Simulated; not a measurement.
LaSi in the FeB-type structure

Method: r²SCAN, scalar-relativistic; no spin polarisation; PAW, 500 eV, Γ-centred 4×8×6 mesh, 0.05 eV Gaussian smearing. The datasets are the program's generated set soft_2.

```
CELL_PARAMETERS angstrom
8.49418 0.00000 0.00000
0.00000 4.01028 0.00000
0.00000 0.00000 6.07376
ATOMIC_POSITIONS crystal
La 0.82000 0.25000 0.11336
La 0.32000 0.25000 0.38664
La 0.18000 0.75000 0.88664
La 0.68000 0.75000 0.61336
Si 0.96689 0.25000 0.61593
Si 0.46689 0.25000 0.88407
Si 0.03311 0.75000 0.38407
Si 0.53311 0.75000 0.11593
```

The start was a prototype's sites filled with these elements; the Crystallography Open Database holds the compound in this structure.

The cell has space group Pnma (read at 0.01 Å). In it the stress is 0.02, 0.03, 0.01, 0.00, 0.00, 0.00 GPa and the largest force component 0.008 eV/Å. Each change below starts from this cell, without further relaxation. Stress is in GPa, positive in compression, in the order xx, yy, zz, yz, xz, xy; energies are counted from the cell above and are free energies with the smearing's entropy, which match forces and stress in a metal.

Question: One atom was moved along a Cartesian axis, and these forces appeared. Which atom, and about how far?
```tsv
atom	Fx (eV/Å)	Fy	Fz
La1	-0.017	0.000	0.334
La2	0.077	0.000	0.102
La3	0.029	0.000	0.054
La4	0.206	0.000	-1.124
Si5	0.079	0.000	-0.044
Si6	-0.208	0.000	0.243
Si7	-0.057	0.000	0.074
Si8	-0.108	0.000	0.361
```

Answer: Atom 4 (La) is moved by 0.20 Å along z; the energy changes by 113.3 meV per cell.

Question: What stress follows from an engineering strain of 3 % in xx, atoms carried along?

Answer: -3.59, -1.37, -1.17, 0.00, 0.00, 0.00 GPa; the energy changes by 71.2 meV per cell.
| atom | Fx (eV/Å) | Fy | Fz |
| --- | --- | --- | --- |
| La1 | -0.065 | 0.000 | -0.009 |
| La2 | -0.065 | 0.000 | 0.009 |
| La3 | 0.065 | 0.000 | 0.009 |
| La4 | 0.065 | 0.000 | -0.009 |
| Si5 | -0.019 | 0.000 | 0.055 |
| Si6 | -0.019 | 0.000 | -0.055 |
| Si7 | 0.019 | 0.000 | -0.055 |
| Si8 | 0.019 | 0.000 | 0.055 |
The change of the stress over the strain gives a clamped-atom stiffness of about 120 GPa for this component, a secant value that lies under the elastic constant in tension and over it in compression, by several per cent for each per cent of strain.
In a harmonic crystal the energy would rise by V(½Cε² − σ₀ε), with σ₀ the stress of the unstrained cell, = 69.1 meV, which matches.

Question: All atoms and the cell are disturbed at random:
```xyz
8
Lattice="8.5547 -0.0068 -0.0005 -0.0032 3.9721 -0.0268 -0.0004 -0.0406 6.1704" Properties=species:S:1:pos:R:3 pbc="T T T"
La    6.9263    1.0763    0.6300
La    2.8183    0.9451    2.3701
La    1.4803    2.9789    5.5291
La    5.9329    2.9143    3.7826
Si   -0.4343    0.9425    3.9385
Si    4.1558    0.8822    5.2382
Si    8.8027    2.9863    2.3772
Si    4.5224    2.9732    0.7065
```
Give the energy change, the stress and the forces.

Answer: 576.7 meV per cell; stress 0.53, 1.47, -2.38, 0.60, -0.15, -0.45 GPa.
```
atom  Fx (eV/Å)      Fy      Fz
 La1      0.483  -0.458   0.693
 La2     -0.526   0.223   0.054
 La3      0.308  -0.185  -0.343
 La4     -0.800   0.054  -0.490
 Si5      1.376   0.131  -0.636
 Si6     -1.049   0.326   1.056
 Si7      0.137  -0.097   0.289
 Si8      0.072   0.005  -0.623
```

No spin–orbit coupling, a notable omission for heavy elements.

Timing: 4 timed runs behind this (r2SCAN single point; inputs of 8 atoms) needed 5.7 to 31 s of wall time each, on 4 threads of AMD EPYC 9R45 (Zen 5). Launch command: `dft run input.yaml --threads 4 --pin off --max-ram 8192MiB --backend cpu --events-out ev --progress --plain --runs-dir out`. The hosts were shared, and the program was a development build.
